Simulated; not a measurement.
input.yaml

```yaml
crystal:
  lattice:
    - [3.3173869397, 0.0, 0.0]
    - [-1.6586934699, 2.872941364, 0.0]
    - [0.0, 0.0, 11.3830477417]
  atoms:
    - { symbol: Sb, position: [0.0, 1.0, 1.0] }
    - { symbol: Sb, position: [0.0, 1.0, 0.5] }
    - { symbol: Sb, position: [0.3333333333, 0.6666666667, 0.25] }
    - { symbol: Sb, position: [0.6666666667, 0.3333333333, 0.75] }
hamiltonian:
  xc: r2scan
  pseudopotentials:
    kind: paw
    paw:
      Sb: "pseudopotentials/Sb.paw"
basis:
  ecutwfc: 500
  fft_grid_basis: typed
kpoints:
  mp_grid: { grid: [14, 14, 4], shift: [0, 0, 0] }
magnetization:
  spin_polarized: false
scf:
  occupations: { method: fermi_dirac, width: 0.1 }
```

Output

```
Engine: dft, x86_64-unknown-linux-gnu
Pseudopotentials: kind: paw
Pseudopotential: Sb, paw, valence charge 15, recommended cutoff 500 eV (meta_gga) 
Functional definition: r2SCAN
  parameter k0 = 0.174
  parameter k1 = 0.065
  parameter a1 = 4.9479
  exchange = r2scan_x(k0 = k0, k1 = k1, a1 = a1)
  correlation = r2scan_c
Crystal: 4 atoms, lattice volume = 108.488 Å³
Basis set: ecut = 500 eV, 2741 PW (Γ), exchange–correlation on 100×100×360 points (64 copies of the dense FFT grid, shifted against one another)
Bands: 35, of which v1, the nominal top of the filled ones, is band 30 counted from 1 (29 counted from 0)
Symmetry: 24 space group operations
Space group: P63/mmc (ITA 194), of the structure as read, at distance tolerance 4.8e-5 Å
k-points: 72 of 784
Non-local potential: Sb, projectors of the file, l = 0: 2, l = 1: 2, l = 2: 2, l = 3: 2
PAW form: soft (Blöchl's): semilocal exchange-correlation on the pseudo side does not see the compensation charge
PAW frozen core: Sb, regenerated for the run's functional (the file was generated under x = pbe(κ = 0.804, μ = 0.2195149727645171), c = pbe(β = 0.06672455060314922))
PAW one-centre angular grid: Sb, 590 points (default); XC on 160 Gauss nodes
Initial density: superposition of atomic densities (neutral atoms: chi_scale 0, normalization atom), corrected by the library's trained network
Initial wavefunctions: pseudopotential atomic-orbital guess
Functional: x = r2scan, c = r2scan; τ floored in thin density (d = 2e-4 eV/Å³)
SCF iter   1: F=—  HF=-25994.763722 eV  |F-HF|=—  |Δ(HF+E_count)|=         —  Δρ=5.04e-3  dr2=1.13e-2  dr2_τ=8.45e-4  ethr=1.77e-3  ⟨swp⟩=7.6  Hψ=10504  notcnv=0
SCF iter   2: F=—  HF=-25994.791056 eV  |F-HF|=—  |Δ(HF+E_count)|=   2.73e-2  Δρ=2.37e-3  dr2=3.39e-3  dr2_τ=4.96e-5  ethr=1.89e-5  ⟨swp⟩=2.0  Hψ=5464  notcnv=0  defer=23
SCF iter   3: F=—  HF=-25994.793124 eV  |F-HF|=—  |Δ(HF+E_count)|=   2.07e-3  Δρ=9.51e-4  dr2=6.90e-4  dr2_τ=2.56e-5  ethr=5.65e-6  ⟨swp⟩=2.0  Hψ=3136  notcnv=0  defer=23
SCF iter   4: F=—  HF=-25994.793556 eV  |F-HF|=—  |Δ(HF+E_count)|=   4.32e-4  Δρ=1.91e-4  dr2=4.07e-5  dr2_τ=3.52e-7  ethr=1.15e-6  ⟨swp⟩=2.0  Hψ=3212  notcnv=0  defer=23
SCF iter   5: F=—  HF=-25994.793607 eV  |F-HF|=—  |Δ(HF+E_count)|=   5.08e-5  Δρ=7.11e-5  dr2=4.35e-6  dr2_τ=1.27e-7  ethr=6.79e-8  ⟨swp⟩=2.0  Hψ=3259  notcnv=0  defer=23
SCF iter   6: F=—  HF=-25994.793609 eV  |F-HF|=—  |Δ(HF+E_count)|=   2.26e-6  Δρ=1.05e-5  dr2=1.38e-7  dr2_τ=1.80e-9  ethr=7.25e-9  ⟨swp⟩=2.0  Hψ=4669  notcnv=0  defer=23
SCF iter   7: F=-25994.793609 eV  HF=-25994.793609 eV  |F-HF|=5.27e-9  |Δ(HF+E_count)|=   7.74e-8  Δρ=4.73e-6  dr2=2.23e-8  dr2_τ=6.21e-10  ethr=1.67e-10  ⟨swp⟩=2.1  Hψ=4963  notcnv=0
SCF 1 converged in 7 iterations: F = -25994.793609 eV  dr2 = 2.23e-8
SCF converged after 7 iterations
Free energy (F): -25994.793609 eV
Harris-Foulkes:  -25994.793609 eV  (|F-HF|=5.27e-9)
Internal energy: -25994.719869 eV  (E = F + TS)
E sigma→0 (E₀):  -25994.756739 eV
Entropy (-TS):   -0.073740 eV (-18.435 meV/atom)
Fermi energy:    11.544302 eV
--- Per-component energies (eV) ---
  E_band       = -626.619334
  E_kinetic    = 822.430984
  E_local      = -5762.234328  (includes V_loc(G=0)·N_el)
  E_nonlocal   = 1448.651335
  E_hartree    = 2633.145260
  E_xc         = -508.432729
  E_vxc        = -410.853799  (∫ρ·V_xc dr)
  E_paw        = -18403.431318  (= ΣΔE_a)
  E_vpaw       = -2019.177916  (= ΣTr[D̂ρ^β])
  E_aug_tail   = -0.000003  (compensation charges beyond the density's cutoff)
  E_vtau       = 28.285651  (kinetic-family band-sum trace: ∫τ·v_τ [+ j·A + Jᵃ·Aᵃ] dr)
  E_ewald      = -6226.873216
  E_core_change = 2.024148  (= ΣΔE_core)
  E_smearing   = -0.073740  (= −TS)
  E_closure    = 0.000000  (closes the sum)
  Σ components = -25994.793609   (vs F -25994.793609, Δ=0.00e0)
```

Command:

```sh
dft run input.yaml --threads 1 --pin off --max-ram 3584MiB --backend cpu --events-out ev --progress --plain --runs-dir out
```

On 1 thread of Intel(R) Xeon(R) Platinum 8259CL CPU @ 2.50GHz (Skylake/Cascade Lake) (shared host) this took about 49 s of wall time and 40 s of CPU time.
